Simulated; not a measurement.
Structures of Cs3Pt: which is lowest?

Plane-wave DFT with scalar-relativistic PAW potentials, cutoff 420 eV, Γ-centred meshes chosen by cell and gap, Gaussian smearing with energies taken to zero width. Every cell was relaxed (cell and atoms) in a run of its own, within the symmetry of its start. Functional: PBE.

Relaxed structures (starts from databases or built by putting these elements on another compound's sites):
A. P6/mmm, 4 atoms in the computed cell, a = 6.370 Å, c = 6.972 Å; sites (symmetry × multiplicity) Cs -6m2 × 2 + 6/mmm × 1, Pt 6/mmm × 1; start: built
B. Fm-3m, 4 atoms in the computed cell, a = 8.928 Å; sites (symmetry × multiplicity) Cs -43m × 8 + m-3m × 4, Pt m-3m × 4; start: built
C. R-3c, 8 atoms in the computed cell, a = 8.961 Å, c = 23.694 Å; sites (symmetry × multiplicity) Cs .2 × 18, Pt -3. × 6; start: built

Question: Rank them by energy. Could pressure change the order?

Answer:
```csv
structure,group,E − E(lowest) (meV/atom),V (Å³/atom),gap on mesh (eV)
C,R-3c,0.0,68.66,0.00
A,P6/mmm,48,61.24,0.00
B,Fm-3m,212,44.48,0.00
```

C is lowest, 48 meV/atom under A. A is denser by 7.41 Å³/atom, so pressure favours it: ΔE/ΔV, with ΔE in eV and 1 eV/Å³ = 160.2 GPa, gives about 1.0 GPa for equal enthalpy if both cells were rigid, a rough figure since the two compress differently. Other structures may lie lower than all of these, and vibrations aren't counted.

Spin-orbit coupling is left out, which matters for the bands of heavy elements.

Cost: 3 timed runs behind this (PBE cell relaxation; inputs of 4 to 8 atoms) needed 8.3 s to 2.7 min of wall time each, on one thread of AMD EPYC 9B45 (Zen 5) or Intel Xeon Platinum 8488C (Sapphire Rapids). Launch command: `dft run input.yaml --threads 1 --pin off --max-ram 2560MiB --backend cpu --events-out ev --progress --plain --runs-dir out`. The hosts were shared with other jobs. The program was a development build.
